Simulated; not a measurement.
Optical constants of Ta2SbN

Computed with DFT PBE, scalar-relativistic, plane waves, PAW. Cutoff 420 eV, 15×15×15 k-points (Γ-centred), Fermi-Dirac smearing of 0.15 eV. No spin polarisation.

Equilibrium structure at this level:
```
Ta Sb N
1.0
     1.66184    0.95947    6.62991
    -1.66184    0.95947    6.62991
     0.00000   -1.91893    6.62991
Ta Sb N
2 1 1
Direct
  0.28005 0.28005 0.28005
  0.71995 0.71995 0.71995
  0.50000 0.50000 0.50000
  0.00000 0.00000 0.00000
```

This structure is a trial: an element of a database structure was replaced and the cell relaxed, so another structure or a mixture of phases may lie lower. In a metal these results depend on the k mesh and the smearing. Spin–orbit coupling is left out, which matters for heavy elements.

Independent-particle response (no local fields, no excitons) on a 24×24×24 mesh, broadened by 0.1 eV; the Drude term is undamped and its weight carries the smearing above, which sets much of it in a semimetal. The run couldn't bound its error over part or most of this range, so small peaks and near ties are unsure. Light polarised along x. ε₁ lacks the small share of bands above those solved.

Question: Tabulate n, κ, the reflectivity and the absorption coefficient against photon energy.

Answer:
```csv
E (eV),n,κ,R,α (10⁵ cm⁻¹)
0.1,0.84,38.80,1.00,3.93
0.5,5.30,7.17,0.77,3.63
0.9,4.81,4.99,0.67,4.55
1.3,4.70,4.10,0.62,5.40
1.7,4.60,4.30,0.63,7.41
2.1,3.74,4.38,0.64,9.32
2.5,3.09,4.11,0.63,10.42
2.9,2.40,3.72,0.62,10.92
3.3,2.04,3.41,0.61,11.39
3.7,1.83,2.79,0.54,10.48
4.1,1.93,2.41,0.46,9.99
4.5,2.07,2.35,0.45,10.71
4.9,1.94,2.49,0.48,12.39
5.3,1.93,2.17,0.42,11.68
5.7,1.84,2.12,0.41,12.25
6.1,1.69,2.10,0.42,12.96
6.5,1.70,2.07,0.41,13.65
6.9,1.80,2.01,0.39,14.05
7.3,1.80,2.09,0.41,15.50
7.7,1.65,2.26,0.46,17.66
8.1,1.50,2.21,0.46,18.14
8.5,1.20,2.23,0.51,19.17
8.9,1.24,1.89,0.42,17.02
9.3,1.33,2.15,0.47,20.31
9.7,1.18,2.07,0.48,20.30
10.1,1.00,2.10,0.52,21.52
10.5,0.81,2.09,0.58,22.24
10.9,0.73,1.95,0.57,21.56
11.3,0.59,1.80,0.59,20.61
```

Question: Where is the highest local maximum of ε₂ between 0.3 and 11 eV?

Answer: At 0.4 eV, where ε₂ = 83.3.

The PBE single point behind this (4 atoms in its input) took 14 min of wall time on one thread (processor not recorded). The program was a development build.
